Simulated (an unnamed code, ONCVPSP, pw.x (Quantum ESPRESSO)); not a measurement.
**From atom to crystal: ONCV potential for Si (Z = 14)**

```json
{
  "Element": "silicon (Si)",
  "Generator": "ONCVPSP 4.0.1.1 (patched build)",
  "Type": "optimised norm-conserving Vanderbilt (ONCV)",
  "Functional": "LDA (Perdew-Wang 92)",
  "Relativity": "scalar-relativistic",
  "Frozen core": "[Ne]",
  "Valence charge": "4",
  "Reference configuration": "3s2 3p1.75 (charge +0.25)",
  "Partial waves": "3s: rc 1.75 bohr, ncon 4, nbas 8, qcut 2.9 1/bohr, 1 projector; 3p: rc 2.35 bohr, ncon 4, nbas 8, qcut 2.9 1/bohr, 2 projectors, debl 1.4 Ha; d scattering state at 0.05 Ha: rc 1.75 bohr, ncon 3, nbas 8, qcut 5.7 1/bohr, local",
  "Local potential": "the d channel",
  "Core correction": "none"
}
```

Atomic tests: cutoffs needed: 29 Ha and 54 Ha (the cutoffs (Ha) at which the residual kinetic energy of the hardest occupied pseudo-wave falls to 1 and 0.1 mHa per electron); ghost test: no bound ghost flagged; GHOST(+) flagged for s at 25.2 eV; largest excitation error: +245 meV (all-electron minus pseudo) for 3s1 3p0, out of 4 test configurations.

Crystal test: diamond Si in pw.x 7.5, no spin, 9³ k-points, Fermi–Dirac smearing 0.01 Ry, cutoffs 125/500 Ry. The reference is all-electron LAPW (unnamed code) with the same functional, mesh and smearing; V0 and B0 come from Birch–Murnaghan fits to the pressures at five volumes. Errors are pseudo minus all-electron; Δ is the rms difference of the E(V) curves that follow from these fits, minima aligned, over ±6 % about the mean V0. Mesh and smearing are coarse, so the numbers serve the comparison and aren't converged zero-temperature values; the lattice is a test structure that the element need not adopt.

| V (Å³/atom) | P all-electron (GPa) | P pseudo (GPa) |
| --- | --- | --- |
| 18.709 | 5.46 | 4.35 |
| 19.202 | 2.53 | 1.54 |
| 19.694 | -0.03 | -0.92 |
| 20.186 | -2.29 | -3.08 |
| 20.679 | -4.26 | -4.98 |

All-electron: a0 = 5.400 Å (V0 = 19.69 Å³/atom), B0 = 96.2 GPa.

Pseudopotential: mean pressure error (GPa): -0.90; a0 (Å): 5.383; a0 error (%): -0.31; B0 error (%): -0.2; Δ (meV/atom): 3.9. The largest radius (2.35 bohr) exceeds half the bond length (2.21 bohr), so the spheres overlap, which is one possible source of error among others. The generator flags a localised state at positive energy (s at 25 eV).

At the middle volume, how do free energy and pressure move when the wave cutoff is lowered (ecutrho kept at four times it)?

| cutoff (Ry) | shift of F (meV/atom) | shift of P (GPa) |
| --- | --- | --- |
| 56 | +36.5 | -0.47 |
| 75 | +28.7 | -0.09 |
| 100 | +9.2 | -0.45 |

The run at the middle volume (35 k-points, 7 iterations) took about 68 s on one core of a shared host (Neoverse-N1, 64 threads, 124 GiB, load 56).
